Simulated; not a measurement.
# Polymorphs of Sc3SiF

Method: DFT PBE, scalar-relativistic, plane waves, PAW. Settings: cutoff 420 eV, Γ-centred meshes spaced at most about 0.3 Å⁻¹, and about 0.25 Å⁻¹ or finer for metals (2π included), Gaussian smearing. No spin polarisation.

Energies over the elements count from the elements' standard structures at the same level (F₂ as a molecule), with no fitted energy shifts.

These are static total energies at zero pressure. Larger cells and other orderings weren't all tried, so the list isn't exhaustive. The k mesh leaves some 4 meV/atom of noise in the energy of each metallic cell.

Invented guesses were relaxed alike, and ends that match in structure were merged. ΔE counts from the first row. Coordination counts Sc or Si atoms around F (for each partner element, those within 1.25 times its shortest distance or 1.15 times the sum of covalent radii, where it is the nearest in units of that sum or under 1.3; a plus sign parts groups by distance over the sum of covalent radii; the shortest distance is added where it exceeds 1.18 times the sum of covalent radii). The ends were matched against large subsets of the Crystallography Open Database and the Materials Project, so a missing match doesn't prove that a structure is unreported.

```
#                                        reached from             type and space group  atoms  Å³/atom     coordination  ΔE (meV/atom)  gap on mesh (eV)  in databases
1                             TlCoCl3 type (P6_3/mmc)               P6_3/mmc (No. 194)     10     16.6              F 6              0              0.00      no match
2  a relaxed cell, shaken at random and relaxed again                    P4mm (No. 99)      5     17.0              F 6            178              0.00      no match
3                                 Ho3AlN type (Pm-3m)  antiperovskite, Pm-3m (No. 221)      5     16.9              F 6            184              0.00      no match
4                                GaNi3As type (P-6m2)                  P-6m2 (No. 187)      5     21.6              F 3            331              0.00      no match
5                                         random cell                    P4mm (No. 99)      5     26.0              F 4            495              0.00      no match
6                                         random cell  antiperovskite, Pm-3m (No. 221)      5     25.9  F 12 from 3.6 Å            991              0.00      no match
7                                         random cell                  P-62m (No. 189)      5     24.4            F 3+2           1125              0.00      no match
8                                         random cell                 P6/mmm (No. 191)      5     21.6            F 2+6           1230              0.00      no match
```

The lowest: Space group P6_3/mmc (No. 194), hexagonal, a = 6.285 Å, c = 4.853 Å. Sc is surrounded by 2 F at 2.31 Å, 2 Sc at 2.87 Å, 2 Si at 2.94 Å, 4 Sc at 3.12 Å and 2 Si at 3.15 Å; Si is surrounded by 6 Sc at 2.94 Å and 6 Sc at 3.15 Å; F is surrounded by 6 Sc at 2.31 Å and 2 F at 2.43 Å. Its energy over the elements is −1.18 eV/atom. Whether it is stable depends on the other phases of the system, which aren't compared here. An observed structure of this formula, if there is one, may be missing.

```
Sc Si F
1.0
     6.28550    0.00000    0.00000
    -3.14275    5.44340    0.00000
     0.00000    0.00000    4.85316
Sc Si F
6 2 2
Direct
  0.81913 0.63826 0.25000
  0.81913 0.18087 0.25000
  0.63826 0.81913 0.75000
  0.18087 0.36174 0.75000
  0.36174 0.18087 0.25000
  0.18087 0.81913 0.75000
  0.33333 0.66667 0.25000
  0.66667 0.33333 0.75000
  0.00000 0.00000 0.50000
  0.00000 0.00000 0.00000
```

The second: Space group P4mm (No. 99), tetragonal, a = 4.382 Å, c = 4.434 Å. Sc on a site of symmetry 2mm is surrounded by 2 F at 2.20 Å, 2 Si at 2.96 Å, 8 Sc at 3.00–3.24 Å and 2 Si at 3.29 Å; Sc on a site of symmetry 4mm is surrounded by 2 F at 2.15–2.28 Å, 4 Sc at 3.00 Å and 4 Si at 3.10 Å; Si is surrounded by 8 Sc at 2.96–3.10 Å and 4 Sc at 3.29 Å; F has 6 Sc at 2.15–2.28 Å. Counting Sc or Si atoms around F, the first and the second both have F 6. Shaken at random and relaxed again, row 3 falls into row 2, 6 meV/atom lower, so it is a saddle point or a shallow minimum. Cells without such a test can be saddle points. Some structure types and database cells were kept out of the candidates from the start, so a known form may be missing.
